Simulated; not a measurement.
Computed with an electronic-structure code, DFT PBE, scalar-relativistic, plane waves, PAW, and for the lanthanide a 4f-in-core norm-conserving potential. Settings: cutoff 660 eV, Γ-centred meshes spaced at most about 0.3 Å⁻¹, and about 0.25 Å⁻¹ or finer for metals (2π included), Gaussian smearing. No spin polarisation in the final relaxations.

All energies are static (0 K, no zero-point motion).

Compare these two cells of Pr2F3, each relaxed at this level.

1.

```
CELL_PARAMETERS angstrom
3.81946 0.00000 0.00000
-1.90973 3.30775 0.00000
0.00000 0.00000 6.92739
ATOMIC_POSITIONS crystal
Pr 0.66667 0.33333 0.78460
Pr 0.33333 0.66667 0.21540
F 0.66667 0.33333 0.39659
F 0.33333 0.66667 0.60341
F 0.00000 0.00000 0.00000
```

2.

```
CELL_PARAMETERS angstrom
3.39132 0.00000 0.00000
0.00000 3.39132 0.00000
0.00000 0.00000 7.78344
ATOMIC_POSITIONS crystal
Pr 0.50000 0.50000 0.22234
Pr 0.50000 0.50000 0.77766
F 0.00000 0.00000 0.32390
F 0.00000 0.00000 0.67610
F 0.00000 0.00000 0.00000
```

Task: Which would you expect to be lower, and how large is the difference?

Result: Cell 1 is lower, by 195 meV/atom. Cell 1 has the La2O3 (A sesquioxide) type, space group P-3m1 (No. 164), 17.5 Å³/atom and no gap on its mesh; cell 2 has space group P4/mmm (No. 123), 17.9 Å³/atom and no gap. Counting F atoms around Pr (those within 1.25 times the shortest such distance or 1.15 times the sum of covalent radii, 1.27 where that leaves under three; a plus sign parts nearer from farther groups), cell 1 has Pr 7 and cell 2 has Pr 4+4. In cell 1, around Pr lie 7 F at 2.54–2.69 Å; F on a site of symmetry 3m has 4 Pr at 2.54–2.69 Å and 3 F at 2.63 Å; F on a site of symmetry -3m is surrounded by 6 Pr at 2.66 Å. In cell 2, Pr has 4 F at 2.52 Å and 4 F at 2.96 Å; F on a site of symmetry 4mm has 1 F at 2.52 Å, 4 Pr at 2.52 Å and 1 F at 2.74 Å; around F on a site of symmetry 4/mmm lie 2 F at 2.52 Å (long against the sum of covalent radii). Both come from invented guesses. A third cell relaxed alike, in P-4m2, lies 105 meV/atom below the lower of the two.

In P-3m1, P4/mmm an odd number of valence electrons (the lanthanide is held trivalent, its 4f shell in the core) allows no gap without spin; another valence of the lanthanide, a larger cell or a magnetic state could open one. A magnetic state wasn't ruled out in cells without spin, among them P-3m1. Cells relaxed within their symmetry can be saddle points.

The lanthanide is trivalent by construction, without f bands, f moments or other valences.

Timing: 3 of the runs behind this (PBE cell relaxation; inputs of 5 atoms) took 2.3 to 3.4 min of wall time each, on one thread of Intel Xeon at 2.7 GHz. Launch command: `dft run input.yaml --threads 1 --pin off --max-ram 2560MiB --backend cpu --events-out ev --progress --plain --runs-dir out`. The hosts were shared, and the program was a development build.
